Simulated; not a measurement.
MgCl2 in the fluorite structure (r2SCAN geometry), in the program:

```cif
data_structure
_symmetry_space_group_name_H-M 'Fm-3m'
_symmetry_Int_Tables_number 225
_cell_length_a 6.3328
_cell_length_b 6.3328
_cell_length_c 6.3328
_cell_angle_alpha 90.000
_cell_angle_beta 90.000
_cell_angle_gamma 90.000
_cell_volume 253.97
loop_
_atom_site_label
_atom_site_type_symbol
_atom_site_symmetry_multiplicity
_atom_site_Wyckoff_symbol
_atom_site_fract_x
_atom_site_fract_y
_atom_site_fract_z
_atom_site_occupancy
Mg1 Mg 4 a 0.00000 0.00000 0.00000 1
Cl1 Cl 8 c 0.25000 0.75000 0.75000 1
```

G0W0@PBE with 238 empty bands, a screening cutoff of 140 eV and a 4×4×4 mesh (PAW, contour deformation) gives 5.320 eV over the mesh points, from a PBE gap of 3.326 eV; it sums over 250 bands with 259 plane waves in the screening and a wave cutoff of 420 eV. The G0W0 figures hold for the stated bands, cutoff and mesh and aren't extrapolated. Values at 0 K without nuclear motion; spin polarisation is off, and the phase may be a hypothetical one.

Q: Another run gave a Kohn-Sham gap of 3.320 eV and a G0W0 gap of 5.305 eV, summing over 250 bands with 259 plane waves in the screening and a wave cutoff of 1143 eV. What was changed?

A: Potentials of the kind norm-conserving. The wave cutoff gives it away.

Q: Estimate the gap with empty bands 438, screening cutoff 210 eV.

A: 5.428 eV (+0.108 eV), from a Kohn-Sham gap of 3.326 eV.

Q: Another run gave a Kohn-Sham gap of 3.326 eV and a G0W0 gap of 5.141 eV, summing over 115 bands with 113 plane waves in the screening and a wave cutoff of 420 eV. What was changed?

A: Empty bands 103, screening cutoff 80 eV. The counts of bands and plane waves show it.

Run times: 4 timed runs behind this (inputs of 3 atoms) took 4.8 to 72 s of wall time each, on 2 threads of Intel Xeon Platinum 8488C (Sapphire Rapids). Launch command: `dft run input.yaml --threads 2 --pin off --max-ram 3686MiB --backend cpu --events-out ev --progress --plain --runs-dir out`. The hosts were shared, so the times are rough. The program was a development build.
